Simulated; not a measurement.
All numbers below come from an electronic-structure code, DFT PBE, scalar-relativistic, plane waves, PAW. Cutoff 420 eV, Γ-centred meshes of about 0.25 Å⁻¹ or finer for metals and 0.3 Å⁻¹ for insulators (2π included), Gaussian smearing. No spin polarisation.

Relaxed structures of BeS₂, with energies over the first row. Coordination counts S atoms around Be (those within 1.25 times the shortest such distance or 1.15 times the sum of covalent radii).

```csv
#,form,sites,V (Å³/atom),coordination,ΔE (meV/atom)
1,P-42_1m,Be 2a; S 4e,21.5,Be 4,0
2,Ibam,Be 4a; S 8j,17.0,Be 4,149
```

A further structure, relaxed alike:

Space group Pa-3 (No. 205). a = 5.544 Å, b = 5.544 Å, c = 5.544 Å, α = 90.00°, β = 90.00°, γ = 90.00°
| atom | site | symmetry | x | y | z |
| --- | --- | --- | --- | --- | --- |
| Be | 4a | .-3. | 0.0000 | 0.5000 | 0.5000 |
| S | 8c | .3. | 0.8916 | 0.1084 | 0.6084 |

Question: Place it among the others.

Answer: It is the highest, 175 meV/atom above row 1, with space group Pa-3 (No. 205) and 14.2 Å³/atom; it is of the pyrite type. Counting S atoms around Be, this cell has Be 6 and row 1 has Be 4. This cell and row 1 both hold S–S pairs. Be has 6 S at 2.33 Å; around S lie 1 S at 2.08 Å and 3 Be at 2.33 Å.

Weakly bound directions are ill-defined at this level, which has no dispersion term (P-42_1m, Ibam), and this can change margins and order among such cells. With atoms moved at random, row 1 came back. Row 2 and the further cell had no clear such test and can be saddle points.

Wall time of the runs, where recorded: PBE cell relaxation (3 runs, 6 to 12 atoms), 43 to 80 s each on one thread; PBE phonon run, 2.3 min on 3 threads. They ran on Intel Xeon at 2.7 GHz. Launch command of the longest: `dft run input.yaml --threads 3 --pin off --max-ram 7680MiB --backend cpu --events-out ev --progress --plain --runs-dir out`. Each time covers all that its run computed. The hosts were shared with other jobs. The program was a development build.
